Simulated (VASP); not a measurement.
# TiPt₃: convergence, equation of state

TiPt₃, Pm-3m (no. 221), 4 atoms in the cell. RevPBE; PAW potentials Pt, Ti_sv (PBE set). VASP 6.6.1.

Wanted: equilibrium volume within 0.2 %; bulk modulus within 1 %.

What the run is for: equation of state.

Caution: the series after EDIFF ran at its loose choice, so their scatter is partly unfinished convergence.

The series start from Plane-wave cutoff (eV): 360; Smearing width (eV): 0.07; k-point mesh: 9 × 9 × 9; Volumes: 5 from 0.92 to 1.08; Precision mode (PREC): Accurate; Electronic threshold (eV): 1e-6; Aspherical gradient terms in the spheres (LASPH): yes; Start of each volume: each volume from scratch. Each series keeps the choices made before it, and each single choice may use up half of a tolerance. Times cover all steps of a run.

## Plane-wave cutoff (eV)

| Plane-wave cutoff (eV) | Equilibrium volume (Å³/atom) | Bulk modulus (GPa) |
|---|---|---|
| 220 | 15.67 | 199.7 |
| 280 | 15.58 | 220.9 |
| 320 | 15.58 | 221.1 |
| 360 | 15.58 | 221.5 |
| 410 | 15.57 | 223 |
| 480 | 15.57 | 223 |
| 580 | 15.57 | 223.2 |
| 720 (reference) | 15.56 | 223.1 |

Chosen: 410, the loosest value from which every tighter one stays within half of the tolerance.

## Smearing width (eV)

| Smearing width (eV) | Equilibrium volume (Å³/atom) | Bulk modulus (GPa) | Time (s) |
|---|---|---|---|
| 0.3 | 15.57 | 224.9 | 62 |
| 0.2 | 15.57 | 224.4 | 63 |
| 0.15 | 15.57 | 224.1 | 63 |
| 0.1 | 15.57 | 223.6 | 64 |
| 0.07 | 15.57 | 223 | 68 |
| 0.04 (reference) | 15.57 | 222.1 | 67 |

Chosen: 0.07.

These runs use the 9 × 9 × 9 mesh, and narrower widths need denser meshes.

## k-point mesh

| k-point mesh | Equilibrium volume (Å³/atom) | Bulk modulus (GPa) | Time (s) |
|---|---|---|---|
| 3 × 3 × 3 | 15.69 | 221.2 | 24 |
| 4 × 4 × 4 | 15.54 | 228 | 35 |
| 5 × 5 × 5 | 15.56 | 222.4 | 36 |
| 6 × 6 × 6 | 15.57 | 224.7 | 45 |
| 8 × 8 × 8 | 15.57 | 222.6 | 64 |
| 9 × 9 × 9 | 15.57 | 223 | 68 |
| 11 × 11 × 11 (reference) | 15.56 | 224.4 | 92 |

Chosen: 11 × 11 × 11; the next looser run is off by more than half of the tolerance, so convergence isn't shown beyond this value.

## Volumes

| Volumes | Equilibrium volume (Å³/atom) | Bulk modulus (GPa) | Time (s) |
|---|---|---|---|
| 5 from 0.88 to 1.12 | 15.57 | 224.2 | 103 |
| 5 from 0.92 to 1.08 | 15.56 | 224.4 | 92 |
| 7 from 0.91 to 1.09 (reference) | 15.57 | 224.3 | 125 |

Chosen: 5 from 0.88 to 1.12.

## Precision mode (PREC)

| Precision mode (PREC) | Equilibrium volume (Å³/atom) | Bulk modulus (GPa) | Time (s) |
|---|---|---|---|
| SingleN | 15.57 | 224.4 | 46 |
| Normal | 15.57 | 224.3 | 52 |
| Accurate (reference) | 15.57 | 224.2 | 103 |

Chosen: SingleN.

## Electronic threshold (eV)

| Electronic threshold (eV) | Equilibrium volume (Å³/atom) | Bulk modulus (GPa) |
|---|---|---|
| 0.001 | 15.57 | 223.3 |
| 0.0001 | 15.57 | 224.5 |
| 1e-5 | 15.57 | 224.4 |
| 1e-6 | 15.57 | 224.4 |
| 1e-7 (reference) | 15.57 | 224.4 |

Chosen: 0.001.

## Aspherical gradient terms in the spheres (LASPH)

| Aspherical gradient terms in the spheres (LASPH) | Equilibrium volume (Å³/atom) | Bulk modulus (GPa) | Time (s) |
|---|---|---|---|
| no | 15.57 | 223.3 | 37 |
| yes (reference) | 15.57 | 223.3 | 37 |

Chosen: no.

## Start of each volume

| Start of each volume | Equilibrium volume (Å³/atom) | Bulk modulus (GPa) | Time (s) |
|---|---|---|---|
| each volume from scratch | 15.57 | 223.3 | 37 |
| orbitals of the volume before (WAVECAR) | 15.57 | 224.5 | 30 |

Chosen: each volume from scratch; no other choice that stays within half of the tolerance saves 30 % of the time.

## All choices together

| Input | Equilibrium volume (Å³/atom) | Bulk modulus (GPa) |
|---|---|---|
| the program's defaults (naive) | 15.57 | 225.5 |
| chosen settings | 15.57 | 223.3 |
| reference settings throughout | 15.56 | 224.4 |

The chosen settings stay within the tolerance of the reference run, but the reference itself isn't shown to be converged in: k-point mesh.

## The input

INCAR:
```
ALGO     = Normal         # electronic algorithm
EDIFF    = 0.001          # SCF threshold, eV
ENCUT    = 410            # plane-wave cutoff, eV
GGA      = RE             # functional
GGA_COMPAT= F            
ISIF     = 2              # what is computed and relaxed
ISMEAR   = 0              # smearing method
KPAR     = 4            
LASPH    = F              # aspherical terms in the spheres
LCHARG   = F              # write CHGCAR
LREAL    = F              # projectors in reciprocal space
LWAVE    = F              # write WAVECAR
NELM     = 120            # most SCF steps
NSW      = 0              # ionic steps
PREC     = SingleN        # precision mode
SIGMA    = 0.07           # smearing width, eV
```

KPOINTS:
```
Automatic mesh
0
Gamma
  11 11 11
  0 0 0
```

POSCAR.step1:
```
TiPt3
1.0
    3.7344326366      0.0000000000      0.0000000000
    0.0000000000      3.7344326366      0.0000000000
    0.0000000000      0.0000000000      3.7344326366
Pt Ti
3 1
Direct
    0.5000000000      0.5000000000      0.0000000000
    0.5000000000      0.0000000000      0.5000000000
    0.0000000000      0.5000000000      0.5000000000
    0.0000000000      0.0000000000      0.0000000000
```

POSCAR.step2:
```
TiPt3
1.0
    3.8174470657      0.0000000000      0.0000000000
    0.0000000000      3.8174470657      0.0000000000
    0.0000000000      0.0000000000      3.8174470657
Pt Ti
3 1
Direct
    0.5000000000      0.5000000000      0.0000000000
    0.5000000000      0.0000000000      0.5000000000
    0.0000000000      0.5000000000      0.5000000000
    0.0000000000      0.0000000000      0.0000000000
```

POSCAR.step3:
```
TiPt3
1.0
    3.8970000000      0.0000000000      0.0000000000
    0.0000000000      3.8970000000      0.0000000000
    0.0000000000      0.0000000000      3.8970000000
Pt Ti
3 1
Direct
    0.5000000000      0.5000000000      0.0000000000
    0.5000000000      0.0000000000      0.5000000000
    0.0000000000      0.5000000000      0.5000000000
    0.0000000000      0.0000000000      0.0000000000
```

POSCAR.step4:
```
TiPt3
1.0
    3.9734311690      0.0000000000      0.0000000000
    0.0000000000      3.9734311690      0.0000000000
    0.0000000000      0.0000000000      3.9734311690
Pt Ti
3 1
Direct
    0.5000000000      0.5000000000      0.0000000000
    0.5000000000      0.0000000000      0.5000000000
    0.0000000000      0.5000000000      0.5000000000
    0.0000000000      0.0000000000      0.0000000000
```

POSCAR.step5:
```
TiPt3
1.0
    4.0470299030      0.0000000000      0.0000000000
    0.0000000000      4.0470299030      0.0000000000
    0.0000000000      0.0000000000      4.0470299030
Pt Ti
3 1
Direct
    0.5000000000      0.5000000000      0.0000000000
    0.5000000000      0.0000000000      0.5000000000
    0.0000000000      0.5000000000      0.5000000000
    0.0000000000      0.0000000000      0.0000000000
```

Commands (each step's output is kept before the next begins):
```
cat potpaw_PBE.64/Pt/POTCAR potpaw_PBE.64/Ti_sv/POTCAR > POTCAR
cp POSCAR.step1 POSCAR
mpirun -np 4 vasp_std > vasp.out
cp POSCAR.step2 POSCAR
mpirun -np 4 vasp_std > vasp.out
cp POSCAR.step3 POSCAR
mpirun -np 4 vasp_std > vasp.out
cp POSCAR.step4 POSCAR
mpirun -np 4 vasp_std > vasp.out
cp POSCAR.step5 POSCAR
mpirun -np 4 vasp_std > vasp.out
```

The naive input happens to agree within the tolerance here, in 7.6 s.

The chosen input took VASP 6.6.1 37 s on 4 cores (Intel Xeon Platinum 8259CL @ 2.50GHz (Skylake/Cascade Lake)), a shared host.

## An input that fails: cutoff far too low, on coarse grids (PREC = Low)

It runs to its end, but against the unchanged starting input it is off by 7.2 % in the equilibrium volume, 42 % in the bulk modulus.

Changes against the starting input:
```
(all steps)
- PREC = Accurate
- NELM = 120
- ENCUT = 360
+ PREC = Low
+ NELM = 83
+ ENCUT = 160
```
